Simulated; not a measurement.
Method: DFT PBE, scalar-relativistic, plane waves, PAW. All cells share a 420 eV cutoff and Γ-centred k meshes spaced at most about 0.3 Å⁻¹ (about 0.25 or finer for metals, 2π included). No spin polarisation.

All energies are static (0 K, no zero-point motion).

Task: Which of these relaxed structures of MgCd3Se4 is the lowest in energy?
A.

```cif
data_structure
_symmetry_space_group_name_H-M 'Pm-3m'
_symmetry_Int_Tables_number 221
_cell_length_a 5.6925
_cell_length_b 5.6925
_cell_length_c 5.6925
_cell_angle_alpha 90.000
_cell_angle_beta 90.000
_cell_angle_gamma 90.000
_cell_volume 184.46
loop_
_atom_site_label
_atom_site_type_symbol
_atom_site_symmetry_multiplicity
_atom_site_Wyckoff_symbol
_atom_site_fract_x
_atom_site_fract_y
_atom_site_fract_z
_atom_site_occupancy
Mg1 Mg 1 a 0.00000 0.00000 0.00000 1
Cd1 Cd 3 c 0.50000 0.00000 0.50000 1
Se1 Se 3 d 0.00000 0.50000 0.00000 1
Se2 Se 1 b 0.50000 0.50000 0.50000 1
```

B.

```cif
data_structure
_symmetry_space_group_name_H-M 'Pmn2_1'
_symmetry_Int_Tables_number 31
_cell_length_a 8.6972
_cell_length_b 7.5274
_cell_length_c 7.0902
_cell_angle_alpha 90.000
_cell_angle_beta 90.000
_cell_angle_gamma 90.000
_cell_volume 464.18
loop_
_atom_site_label
_atom_site_type_symbol
_atom_site_symmetry_multiplicity
_atom_site_Wyckoff_symbol
_atom_site_fract_x
_atom_site_fract_y
_atom_site_fract_z
_atom_site_occupancy
Mg1 Mg 2 a 0.00000 0.83285 0.99891 1
Cd1 Cd 4 b 0.25030 0.66687 0.49999 1
Cd2 Cd 2 a 0.00000 0.16469 0.49943 1
Se1 Se 4 b 0.24484 0.67029 0.87875 1
Se2 Se 2 a 0.00000 0.15871 0.87826 1
Se3 Se 2 a 0.00000 0.83140 0.36593 1
```

Result: B. The other, A, lies 125 meV/atom higher. Forms: B Pmn2_1; A Pm-3m. Counting Se atoms around Cd and Mg (those within 1.25 times the shortest such distance or 1.15 times the sum of covalent radii, 1.27 where that leaves under three): B has Mg 4, Cd 4; A has Mg 6, Cd 6. Both come from invented guesses.

Cells relaxed within their symmetry can be saddle points. Some types were kept out of the candidates beforehand, so the set may lack a known form.
